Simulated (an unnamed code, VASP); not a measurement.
# Ga26N27 (V_Ga): VASP beside the unnamed code

One calculation is typed for both programs; each brings its own data sets. How far apart do they land? The structure shown is the start of the unnamed-code relaxation below; VASP solves that cell, so the two are compared at the walk's first step.

Program: the unnamed code. Level of theory: plane waves, with VASP 6.6.1 beside it; r2SCAN. Results are calculated unless marked as measured.

## (1) Set-up

The cell holds 53 atoms: 26 Ga and 27 N. Its edges and angles: a = 9.542 Å, b = 9.542 Å, c = 9.542 Å, α = 60.0°, β = 60.0°, γ = 60.0°. It derives from GaN (GaN (F-43m)). Nearest the centre at fractional (0.333, 0.667, 0.667): N41 at 1.90 Å, N44 at 1.94 Å, N43 at 1.99 Å, N35 at 2.00 Å, Ga15 at 3.14 Å, Ga13 at 3.14 Å, Ga23 at 3.16 Å, Ga9 at 3.17 Å. The cell carries charge −1.

Coordinates:

```
Ga N
1.0
     0.00000    6.74729    6.74729
     6.74729    0.00000    6.74729
     6.74729    6.74729    0.00000
Ga N
26 27
Direct
  0.00607 0.99627 0.99965
  0.99645 0.00574 0.33038
  0.99406 0.00426 0.66771
  0.99609 0.33716 0.00358
  0.00520 0.32806 0.33340
  0.99824 0.32948 0.66621
  0.99883 0.66960 0.00377
  0.99905 0.66798 0.33826
  0.99977 0.66376 0.67279
  0.33142 0.99492 0.00277
  0.33578 0.99787 0.32846
  0.32812 0.00194 0.66526
  0.33197 0.33717 0.99456
  0.32775 0.33222 0.33646
  0.33099 0.33811 0.66889
  0.33256 0.66226 0.00587
  0.32772 0.67147 0.33374
  0.66902 0.00476 0.99561
  0.67271 0.99971 0.32950
  0.66865 0.00433 0.66103
  0.66547 0.33036 0.00633
  0.67185 0.32837 0.33193
  0.66701 0.33887 0.66188
  0.66605 0.67095 0.99433
  0.67214 0.66702 0.33241
  0.66569 0.66423 0.67297
  0.07935 0.08903 0.08088
  0.07991 0.08867 0.41825
  0.08807 0.08461 0.74447
  0.08544 0.41421 0.08822
  0.08125 0.42057 0.41165
  0.08293 0.41640 0.74511
  0.07765 0.75139 0.08788
  0.07895 0.75546 0.41449
  0.07710 0.75146 0.75352
  0.42055 0.07878 0.08674
  0.41895 0.07698 0.41797
  0.41051 0.08623 0.75292
  0.42048 0.41070 0.08553
  0.41754 0.41680 0.42134
  0.41256 0.42259 0.74828
  0.41320 0.75034 0.08925
  0.41825 0.75500 0.41168
  0.41217 0.74807 0.75549
  0.74591 0.08907 0.08392
  0.74386 0.08517 0.41732
  0.75594 0.08356 0.74745
  0.74847 0.42191 0.08449
  0.75592 0.41248 0.41513
  0.75463 0.41432 0.75242
  0.75125 0.75237 0.08606
  0.75542 0.74741 0.41797
  0.75348 0.74411 0.75281
```

## (2) the unnamed code: relaxation, r2SCAN

The unnamed code runs on its PAW soft_1 files.

The two programs are compared at the cell with which this relaxation starts, whose forces are those of its first step.

Input file input.yaml:

```yaml
crystal:
  lattice:
    - [0.0, 2.24909694, 2.24909694]
    - [2.24909694, 0.0, 2.24909694]
    - [2.24909694, 2.24909694, 0.0]
  atoms:
    - { symbol: Ga, position: [0.0, 0.0, 0.0] }
    - { symbol: "N", position: [0.25, 0.25, 0.25] }
  supercell: [3, 3, 3]
  defects: [{ vacancy: 34 }]
total_charge: -1
basis:
  ecutwfc: 500
  xc_grid: 2
hamiltonian:
  xc: r2scan
  pseudopotentials: { kind: paw, paw: { folder: soft_1 } }
kpoints:
  mp_grid: { grid: [2, 2, 2], shift: [0.5, 0.5, 0.5] }
scf:
  occupations: { method: fermi_dirac, width: 0.01 }
  max_iter: 80
output:
  forces: true
  charged_corrections: { epsilon: 6.0, static_epsilon: 10.56 }
relax:
  f_tol: 0.02
  max_steps: 80
  random_displacement: { amplitude: 0.05, seed: 1285 }
checkpoint:
  write: "../qm1.relax_smeared.run"
  compress: false
  write_wavefunctions: true
  write_every: 100000
```

Run with:

```bash
$ dft run input.yaml --threads 4 --pin off --max-ram 15073MiB --backend cpu --events-out ev --progress --plain --runs-dir out
```

Numbers of over 12 decimals in the logs are rounded to 6 here.

The log of the run:

```text
Engine: dft, aarch64-unknown-linux-gnu
Pseudopotentials: kind: paw
Pseudopotential: Ga, paw, valence charge 13, recommended cutoff 500 eV (meta_gga), soft_1/Ga.paw
Pseudopotential: N, paw, valence charge 5, recommended cutoff 500 eV (meta_gga), soft_1/N.paw
Functional definition: r2SCAN
  parameter k0 = 0.174
  parameter k1 = 0.065
  parameter a1 = 4.9479
  exchange = r2scan_x(k0 = k0, k1 = k1, a1 = a1)
  correlation = r2scan_c
Crystal: 53 atoms, lattice volume = 614.353 Å³
Basis set: ecut = 500 eV, 15593 PW (Γ), exchange–correlation on 144×144×144 points (8 copies of the dense FFT grid, shifted against one another)
Bands: 290, of which v1, the nominal top of the filled ones, is band 237 counted from 1 (236 counted from 0)
Symmetry: 1 space group operations
k-points: 4 of 8 (time reversal used)
Non-local potential: Ga, projectors of the file, l = 0: 2, l = 1: 2, l = 2: 3, l = 3: 1
Non-local potential: N, projectors of the file, l = 0: 2, l = 1: 2, l = 2: 1
PAW form: soft (Blöchl's): semilocal exchange-correlation on the pseudo side does not see the compensation charge
PAW frozen core: Ga, regenerated for the run's functional (the file was generated under x = pbe(κ = 0.804, μ = 0.219515), c = pbe(β = 0.066725))
PAW frozen core: N, regenerated for the run's functional (the file was generated under x = pbe(κ = 0.804, μ = 0.219515), c = pbe(β = 0.066725))
PAW one-centre angular grid: Ga, 590 points (default); XC on 160 Gauss nodes
PAW one-centre angular grid: N, 302 points (default); XC on 160 Gauss nodes
Initial density: superposition of atomic densities (chi_scale 0.1, normalization cell, long waves kept (reshape's long-wave potential 0.21 eV rms))
Initial wavefunctions: pseudopotential atomic-orbital guess
Functional: x = r2scan, c = r2scan; τ floored in thin density (d = 2e-4 eV/Å³)
SCF iter   1: F=—  HF=-108962.742448 eV  |F-HF|=—  |Δ(HF+E_count)|=         —  Δρ=1.08e-1  dr2=6.04e1  dr2_τ=7.31e0  ethr=3.10e-3  ⟨swp⟩=5.5  Hψ=3634  notcnv=0  defer=8
preconditioner: auto → Kerker (q_TF=auto, 2.613 Å⁻¹)  [metal: Δε(μ)=0.018 eV  Ē_g=17.484 eV  σ=0.010 eV  W_gap=0.41  n_scr=168 (ndim 8)  ℏωp=32.6 eV  f_vac=0.001  D(μ)=35.53/eV (n_scr^D=338)]
SCF iter   2: F=—  HF=-108952.295923 eV  |F-HF|=—  |Δ(HF+E_count)|=    1.04e1  Δρ=5.87e-2  dr2=1.77e1  dr2_τ=9.91e-1  ethr=3.10e-3  ⟨swp⟩=2.5  Hψ=2314  notcnv=0  defer=187
preconditioner: auto → Resta (q_TF=auto, 2.613 Å⁻¹)  ε∞=4.5  [insulator: Δε(μ)=0.051 eV  Ē_g=17.469 eV  σ=0.010 eV  W_gap=0.86  n_scr=168 (ndim 8)  ℏωp=32.6 eV  f_vac=0.001  D(μ)=6.68/eV (n_scr^D=26)  ε∞_Penn≈4.5]
SCF iter   3: F=—  HF=-108956.659884 eV  |F-HF|=—  |Δ(HF+E_count)|=    4.36e0  Δρ=5.47e-2  dr2=2.62e1  dr2_τ=2.25e0  ethr=3.10e-3  ⟨swp⟩=3.5  Hψ=1972  notcnv=0  defer=187
SCF iter   4: F=—  HF=-108953.835114 eV  |F-HF|=—  |Δ(HF+E_count)|=    2.82e0  Δρ=3.33e-2  dr2=1.04e1  dr2_τ=5.09e-1  ethr=3.10e-3  ⟨swp⟩=2.0  Hψ=2206  notcnv=0  defer=194
SCF iter   5: F=—  HF=-108953.017299 eV  |F-HF|=—  |Δ(HF+E_count)|=   8.18e-1  Δρ=2.72e-2  dr2=7.20e0  dr2_τ=3.15e-1  ethr=2.19e-3  ⟨swp⟩=2.5  Hψ=1352  notcnv=0  defer=186
SCF iter   6: F=—  HF=-108952.850300 eV  |F-HF|=—  |Δ(HF+E_count)|=   1.67e-1  Δρ=2.34e-2  dr2=5.25e0  dr2_τ=2.29e-1  ethr=1.52e-3  ⟨swp⟩=2.5  Hψ=1225  notcnv=0  defer=181
SCF iter   7: F=—  HF=-108952.764599 eV  |F-HF|=—  |Δ(HF+E_count)|=   8.57e-2  Δρ=1.69e-2  dr2=2.87e0  dr2_τ=1.43e-1  ethr=1.11e-3  ⟨swp⟩=2.0  Hψ=1079  notcnv=0  defer=181
SCF iter   8: F=—  HF=-108952.656602 eV  |F-HF|=—  |Δ(HF+E_count)|=   1.08e-1  Δρ=1.29e-2  dr2=1.70e0  dr2_τ=3.72e-2  ethr=6.05e-4  ⟨swp⟩=1.8  Hψ=1163  notcnv=0  defer=181
SCF iter   9: F=—  HF=-108952.689726 eV  |F-HF|=—  |Δ(HF+E_count)|=   3.31e-2  Δρ=1.26e-2  dr2=1.50e0  dr2_τ=6.89e-2  ethr=3.59e-4  ⟨swp⟩=2.0  Hψ=1110  notcnv=0  defer=181
SCF iter  10: F=—  HF=-108952.659752 eV  |F-HF|=—  |Δ(HF+E_count)|=   3.00e-2  Δρ=1.12e-2  dr2=1.19e0  dr2_τ=1.11e-2  ethr=3.16e-4  ⟨swp⟩=1.0  Hψ=1067  notcnv=0  defer=181
SCF iter  11: F=—  HF=-108952.611876 eV  |F-HF|=—  |Δ(HF+E_count)|=   4.79e-2  Δρ=3.86e-3  dr2=1.43e-1  dr2_τ=4.87e-3  ethr=2.51e-4  ⟨swp⟩=1.0  Hψ=979  notcnv=0  defer=181
SCF iter  12: F=—  HF=-108952.608583 eV  |F-HF|=—  |Δ(HF+E_count)|=   3.29e-3  Δρ=1.23e-3  dr2=1.34e-2  dr2_τ=1.10e-3  ethr=3.01e-5  ⟨swp⟩=2.0  Hψ=1168  notcnv=0  defer=181
SCF iter  13: F=—  HF=-108952.608374 eV  |F-HF|=—  |Δ(HF+E_count)|=   2.09e-4  Δρ=8.25e-4  dr2=6.49e-3  dr2_τ=3.86e-4  ethr=2.83e-6  ⟨swp⟩=1.8  Hψ=982  notcnv=0  defer=181
SCF iter  14: F=—  HF=-108952.608217 eV  |F-HF|=—  |Δ(HF+E_count)|=   1.57e-4  Δρ=1.84e-4  dr2=2.80e-4  dr2_τ=9.30e-5  ethr=1.37e-6  ⟨swp⟩=1.0  Hψ=1070  notcnv=0  defer=181
SCF iter  15: F=—  HF=-108952.608215 eV  |F-HF|=—  |Δ(HF+E_count)|=   1.84e-6  Δρ=1.60e-4  dr2=2.27e-4  dr2_τ=1.46e-5  ethr=5.91e-8  ⟨swp⟩=2.0  Hψ=992  notcnv=0  defer=181
[...]
k-point 3: bands = [... 233 lower, 8.4928, 8.6423, 8.8524, 9.4293, 9.4392, 12.9127, 13.2556, 13.5152, ... 49 higher]
--- Relaxed structure (5 steps of the walk, 5 accepted, 0 SCFs on fresh bases) ---
  F+E_penalty+E_count = -108954.33527121 eV   max|allowed force component| = 1.122e-2 eV/Å
  atoms:
    - { symbol: Ga, position: [0.000225089, 4.832606666475363e-5, -5.58430856555581e-5] }
    - { symbol: N, position: [0.083035, 0.083918, 0.083821] }
    - { symbol: Ga, position: [0.000164021, 2.4150742995886405e-5, 0.334327] }
    - { symbol: N, position: [0.082777, 0.084618, 0.416950] }
    - { symbol: Ga, position: [0.00274491, -0.00228974, 0.667105] }
    - { symbol: N, position: [0.082777, 0.084634, 0.750203] }
    - { symbol: Ga, position: [0.000163332, 0.334429, -7.50957689068521e-5] }
    - { symbol: N, position: [0.082787, 0.417048, 0.084515] }
    - { symbol: Ga, position: [-0.00037447, 0.333906, 0.333801] }
    - { symbol: N, position: [0.082970, 0.417238, 0.417128] }
    - { symbol: Ga, position: [-0.000393681, 0.333870, 0.667202] }
    - { symbol: N, position: [0.082740, 0.417004, 0.750170] }
    - { symbol: Ga, position: [0.00275928, 0.667202, -0.00239181] }
    - { symbol: N, position: [0.082790, 0.750306, 0.084526] }
    - { symbol: Ga, position: [-0.000381896, 0.667310, 0.333761] }
    - { symbol: N, position: [0.082740, 0.750276, 0.416902] }
    - { symbol: Ga, position: [0.00240307, 0.667211, 0.667105] }
    - { symbol: N, position: [0.062904, 0.757190, 0.757094] }
    - { symbol: Ga, position: [0.334168, 0.000132418, 2.343203673099703e-5] }
    - { symbol: N, position: [0.415836, 0.084463, 0.084356] }
    - { symbol: Ga, position: [0.332935, -0.00226849, 0.336915] }
    - { symbol: N, position: [0.416049, 0.084654, 0.416932] }
    - { symbol: Ga, position: [0.333161, -0.00264384, 0.667311] }
    - { symbol: N, position: [0.415724, 0.084584, 0.749884] }
    - { symbol: Ga, position: [0.332938, 0.337018, -0.00238521] }
    - { symbol: N, position: [0.416042, 0.417050, 0.084529] }
    - { symbol: Ga, position: [0.333041, 0.333885, 0.333768] }
    - { symbol: N, position: [0.416006, 0.417012, 0.416906] }
    - { symbol: Ga, position: [0.332947, 0.336676, 0.667115] }
    - { symbol: N, position: [0.422922, 0.397169, 0.757113] }
    - { symbol: Ga, position: [0.333174, 0.667430, -0.00275872] }
    - { symbol: N, position: [0.415718, 0.749989, 0.084487] }
    - { symbol: Ga, position: [0.332946, 0.667220, 0.336574] }
    - { symbol: N, position: [0.422933, 0.757211, 0.397070] }
    - { symbol: N, position: [0.423176, 0.757424, 0.757309] }
    - { symbol: Ga, position: [0.666018, 0.000275926, 0.000182186] }
    - { symbol: N, position: [0.749692, 0.083956, 0.083845] }
    - { symbol: Ga, position: [0.665786, 5.5109441614742405e-5, 0.334383] }
    - { symbol: N, position: [0.749662, 0.083921, 0.417199] }
    - { symbol: Ga, position: [0.665859, 0.000136438, 0.668326] }
    - { symbol: N, position: [0.750189, 0.084465, 0.749998] }
    - { symbol: Ga, position: [0.665784, 0.334487, -4.928032585371778e-5] }
    - { symbol: N, position: [0.749656, 0.417300, 0.083818] }
    - { symbol: Ga, position: [0.665757, 0.334432, 0.334330] }
    - { symbol: N, position: [0.750342, 0.417049, 0.416957] }
    - { symbol: Ga, position: [0.663426, 0.337025, 0.667113] }
    - { symbol: N, position: [0.750367, 0.417044, 0.750207] }
    - { symbol: Ga, position: [0.665867, 0.668435, 3.649537845651363e-5] }
    - { symbol: N, position: [0.750198, 0.750102, 0.084362] }
    - { symbol: Ga, position: [0.663448, 0.667209, 0.336926] }
    - { symbol: N, position: [0.750387, 0.750310, 0.416940] }
    - { symbol: Ga, position: [0.663099, 0.667427, 0.667321] }
    - { symbol: N, position: [0.750320, 0.749991, 0.749883] }
```

Elapsed: 6.9 min, on 4 threads of Arm Neoverse V2, shared host; peak memory 5.1 GiB.

[end of part 1 of 2]

[Lines on the potential files, build, host, timing and source positions are cut from VASP's logs without a mark.]

[Logs are printed without paths, hosts, clocks, repeated set-up lines and the standing remarks that a program may print on its own settings, such as how far it seeks lower states.]

[Hosts, paths, dates, database ids (printed as entryN), source tags and the programs' standing remarks are cut or masked in the printed files.]

[VASP runs that did not converge can be left out without a line of their own.]
